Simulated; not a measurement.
Input

```yaml
crystal:
  lattice:
    - [-4.4, 4.4, 4.4]
    - [4.4, -4.4, 4.4]
    - [4.4, 4.4, -4.4]
  atoms:
    - { symbol: Mn, position: [0.366, 1.0, 1.0], spin: -2.5 }
    - { symbol: Mn, position: [0.609, 0.323, 0.0], spin: -0.6 }
    - { symbol: Mn, position: [0.609, 0.0, 0.323], spin: -0.6 }
    - { symbol: Mn, position: [0.811, 0.633, 1.0], spin: 0.6 }
    - { symbol: Mn, position: [0.811, 0.0, 0.633], spin: 0.6 }
    - { symbol: Mn, position: [0.822, 0.189, 0.189], spin: 0.6 }
    - { symbol: Mn, position: [0.0, 0.366, 0.0], spin: -2.5 }
    - { symbol: Mn, position: [0.323, 0.609, 0.0], spin: -0.6 }
    - { symbol: Mn, position: [0.0, 0.609, 0.323], spin: -0.6 }
    - { symbol: Mn, position: [0.633, 0.811, 0.0], spin: 0.6 }
    - { symbol: Mn, position: [1.0, 0.811, 0.633], spin: 0.6 }
    - { symbol: Mn, position: [0.189, 0.822, 0.189], spin: 0.6 }
    - { symbol: Mn, position: [0.0, 0.0, 0.366], spin: -2.5 }
    - { symbol: Mn, position: [0.0, 0.323, 0.609], spin: -0.6 }
    - { symbol: Mn, position: [0.323, 0.0, 0.609], spin: -0.6 }
    - { symbol: Mn, position: [0.0, 0.633, 0.811], spin: 0.6 }
    - { symbol: Mn, position: [0.633, 1.0, 0.811], spin: 0.6 }
    - { symbol: Mn, position: [0.189, 0.189, 0.822], spin: 0.6 }
    - { symbol: Mn, position: [0.0, 0.0, 0.0], spin: 3.0 }
    - { symbol: Mn, position: [0.634, 0.634, 0.634], spin: -2.5 }
    - { symbol: Mn, position: [0.391, 0.391, 0.714], spin: -0.6 }
    - { symbol: Mn, position: [0.714, 0.391, 0.391], spin: -0.6 }
    - { symbol: Mn, position: [0.391, 0.714, 0.391], spin: -0.6 }
    - { symbol: Mn, position: [0.677, 0.677, 0.286], spin: -0.6 }
    - { symbol: Mn, position: [0.286, 0.677, 0.677], spin: -0.6 }
    - { symbol: Mn, position: [0.677, 0.286, 0.677], spin: -0.6 }
    - { symbol: Mn, position: [0.367, 0.367, 0.178], spin: 0.6 }
    - { symbol: Mn, position: [0.178, 0.367, 0.367], spin: 0.6 }
    - { symbol: Mn, position: [0.367, 0.178, 0.367], spin: 0.6 }
hamiltonian:
  xc: rpbe
  pseudopotentials:
    kind: paw
    paw:
      Mn: "pseudopotentials/Mn.paw"
basis:
  ecutwfc: 420
  fft_grid_basis: typed
kpoints:
  mp_grid: { grid: [3, 3, 3], shift: [0, 0, 0] }
magnetization:
  spin_polarized: true
scf:
  occupations: { method: fermi_dirac, width: 0.05 }
relax:
  max_steps: 60
  f_tol: 0.02
  cell: {}
```

Output

```
Engine: dft, x86_64-unknown-linux-gnu
Pseudopotentials: kind: paw
Pseudopotential: Mn, paw, valence charge 15, recommended cutoff 420 eV (normal) 
Functional definition: RPBE
  parameter kappa = 0.804
  parameter beta = 0.06672455060314922
  exchange = rpbe_x(kappa = kappa, mu = beta*pi^2/3)
  correlation = pbe_c(beta = beta)
Crystal: 29 atoms, lattice volume = 340.736 Å³
Basis set: ecut = 420 eV, 6699 PW (Γ), exchange–correlation on 108×108×108 points (8 copies of the dense FFT grid, shifted against one another)
Bands: 278, of which v1, the nominal top of the filled ones, is band 218 counted from 1 (217 counted from 0)
Symmetry: 24 space group operations
Space group: I-43m (ITA 217), of the structure as read, at distance tolerance 7.0e-5 Å
Magnetic group: BNS 217.78 (UNI 1580), of the structure as read, at distance tolerance 7.0e-5 Å
k-points: 4 of 27 (time reversal used)
Non-local potential: Mn, projectors of the file, l = 0: 3, l = 1: 2, l = 2: 3, l = 3: 1
PAW form: soft (Blöchl's): semilocal exchange-correlation on the pseudo side does not see the compensation charge
PAW frozen core: Mn, regenerated for the run's functional, and the local potential with it (the file was generated under x = pbe(κ = 0.804, μ = 0.2195149727645171), c = pbe(β = 0.06672455060314922))
PAW one-centre angular grid: Mn, 590 points (default); XC on 64 Gauss nodes
Initial density: superposition of atomic densities (chi_scale 0.1, normalization cell)
Starting moments: Σ|m| = 27.4 μB on 29 of 29 sites
Initial wavefunctions: pseudopotential atomic-orbital guess
Functional: x = rpbe, c = pbe(β = 0.06672455060314922)
SCF iter   1: F=—  HF=-113203.216181 eV  |F-HF|=—  |Δ(HF+E_count)|=         —  Δρ=6.58e-2 (↑6.58e-2 ↓6.34e-2)  dr2=3.88e1  dr2_m=7.41e-1  M=-6.420 μB ∫|m|=22.923 μB  β_m=0.30  ethr=3.10e-3  ⟨swp⟩=3.2  Hψ=6050  notcnv=0
Mixer restart at iter 1: flushing history
spin=Collinear: Kerker preconditioning applied to the charge; magnetization (m = ρ↑ − ρ↓) channel mixes plain (no charge-response kernel on spin).
SCF iter   2: F=—  HF=-113185.993481 eV  |F-HF|=—  |Δ(HF+E_count)|=    1.72e1  Δρ=2.93e-2 (↑2.93e-2 ↓2.62e-2)  dr2=7.76e0  dr2_m=2.33e-1  M=-6.701 μB ∫|m|=23.491 μB  β_m=0.39  ethr=3.10e-3  ⟨swp⟩=3.0  Hψ=3871  notcnv=0  defer=163
SCF iter   3: F=—  HF=-113192.467945 eV  |F-HF|=—  |Δ(HF+E_count)|=    6.47e0  Δρ=1.19e-2 (↑1.01e-2 ↓1.19e-2)  dr2=1.00e0  dr2_m=1.06e-1  M=-7.074 μB ∫|m|=23.677 μB  β_m=0.70  ethr=1.78e-3  ⟨swp⟩=2.1  Hψ=3282  notcnv=0  defer=162
SCF iter   4: F=—  HF=-113199.405627 eV  |F-HF|=—  |Δ(HF+E_count)|=    6.94e0  Δρ=7.78e-3 (↑5.87e-3 ↓7.78e-3)  dr2=5.08e-1  dr2_m=4.51e-2  M=-7.549 μB ∫|m|=23.324 μB  β_m=0.85  ethr=2.30e-4  ⟨swp⟩=3.4  Hψ=4064  notcnv=0  defer=104
...
  atom   9  Mn    -0.00062727     0.00029638    -0.00029638
  atom  10  Mn    -0.00117999     0.00117999    -0.00034605
  atom  11  Mn    -0.00034605     0.00117999    -0.00117999
  atom  12  Mn     0.00117999     0.00034605     0.00117999
  atom  13  Mn     0.00076034     0.00076034    -0.00076034
  atom  14  Mn    -0.00062727    -0.00029638     0.00029638
  atom  15  Mn    -0.00029638    -0.00062727     0.00029638
  atom  16  Mn    -0.00034605    -0.00117999     0.00117999
  atom  17  Mn    -0.00117999    -0.00034605     0.00117999
  atom  18  Mn     0.00117999     0.00117999     0.00034605
  atom  19  Mn    -0.00000000    -0.00000000     0.00000000
  atom  20  Mn    -0.00076034    -0.00076034    -0.00076034
  atom  21  Mn     0.00029638     0.00029638     0.00062727
  atom  22  Mn     0.00062727     0.00029638     0.00029638
  atom  23  Mn     0.00029638     0.00062727     0.00029638
  atom  24  Mn    -0.00029638    -0.00029638     0.00062727
  atom  25  Mn     0.00062727    -0.00029638    -0.00029638
  atom  26  Mn    -0.00029638     0.00062727    -0.00029638
  atom  27  Mn    -0.00117999    -0.00117999     0.00034605
  atom  28  Mn     0.00034605    -0.00117999    -0.00117999
  atom  29  Mn    -0.00117999     0.00034605    -0.00117999
  max |Σ_I F_I| component: 1.83e-17 eV/Å
--- Stress (GPa, compression-positive) ---
        0.020086      -0.000000      -0.000000
       -0.000000       0.020086      -0.000000
       -0.000000      -0.000000       0.020086
  P = ⅓ Tr σ = 0.0201 GPa (0.201 kbar)
--- Relaxed structure (6 steps of the walk, 5 accepted, 1 SCFs on fresh bases) ---
  F+E_penalty+E_count = -113200.79133390 eV   max|allowed force component| = 1.180e-3 eV/Å   (the final SCF, on the basis selected at the relaxed cell)
  cell:  # Å, volume = 330.2437 Å³
    - [-4.35436501317782, 4.35436501317782, 4.35436501317782]
    - [4.35436501317782, -4.35436501317782, 4.35436501317782]
    - [4.35436501317782, 4.35436501317782, -4.35436501317782]
  atoms:
    - { symbol: Mn, position: [0.3637834551041805, 1.0, 1.0] }
    - { symbol: Mn, position: [0.6117471007182345, 0.32300764168744195, 0.0] }
    - { symbol: Mn, position: [0.6117471007182345, 0.0, 0.32300764168744195] }
    - { symbol: Mn, position: [0.8047245983421761, 0.6267932366124509, 1.0] }
    - { symbol: Mn, position: [0.804724598342176, 0.0, 0.6267932366124509] }
    - { symbol: Mn, position: [0.8220686382702749, 0.195275401657824, 0.19527540165782395] }
    - { symbol: Mn, position: [0.0, 0.3637834551041804, 0.0] }
    - { symbol: Mn, position: [0.32300764168744195, 0.6117471007182345, 0.0] }
    - { symbol: Mn, position: [0.0, 0.6117471007182345, 0.32300764168744195] }
    - { symbol: Mn, position: [0.6267932366124509, 0.804724598342176, 0.0] }
    - { symbol: Mn, position: [1.0, 0.8047245983421762, 0.6267932366124509] }
    - { symbol: Mn, position: [0.195275401657824, 0.8220686382702749, 0.19527540165782395] }
    - { symbol: Mn, position: [0.0, 0.0, 0.3637834551041804] }
    - { symbol: Mn, position: [0.0, 0.32300764168744195, 0.6117471007182345] }
    - { symbol: Mn, position: [0.32300764168744195, 0.0, 0.6117471007182345] }
    - { symbol: Mn, position: [0.0, 0.6267932366124509, 0.804724598342176] }
    - { symbol: Mn, position: [0.6267932366124509, 1.0, 0.8047245983421762] }
    - { symbol: Mn, position: [0.19527540165782398, 0.19527540165782398, 0.8220686382702749] }
    - { symbol: Mn, position: [1.3117061941806429e-20, 6.988685633772129e-20, 7.960516538772354e-20] }
    - { symbol: Mn, position: [0.6362165448958197, 0.6362165448958197, 0.6362165448958197] }
    - { symbol: Mn, position: [0.38825289928176576, 0.38825289928176576, 0.7112605409692077] }
    - { symbol: Mn, position: [0.7112605409692077, 0.38825289928176576, 0.38825289928176576] }
    - { symbol: Mn, position: [0.38825289928176576, 0.7112605409692077, 0.38825289928176576] }
    - { symbol: Mn, position: [0.6769923583125581, 0.6769923583125581, 0.28873945903079246] }
    - { symbol: Mn, position: [0.28873945903079246, 0.6769923583125581, 0.6769923583125581] }
    - { symbol: Mn, position: [0.6769923583125581, 0.28873945903079246, 0.6769923583125581] }
    - { symbol: Mn, position: [0.3732067633875491, 0.3732067633875491, 0.17793136172972512] }
    - { symbol: Mn, position: [0.17793136172972512, 0.3732067633875491, 0.3732067633875491] }
    - { symbol: Mn, position: [0.3732067633875491, 0.17793136172972512, 0.3732067633875491] }
```

The RPBE relaxation behind this (29 atoms in its input) needed 4 min of wall time on 8 threads (processor not recorded). The program was a development build.
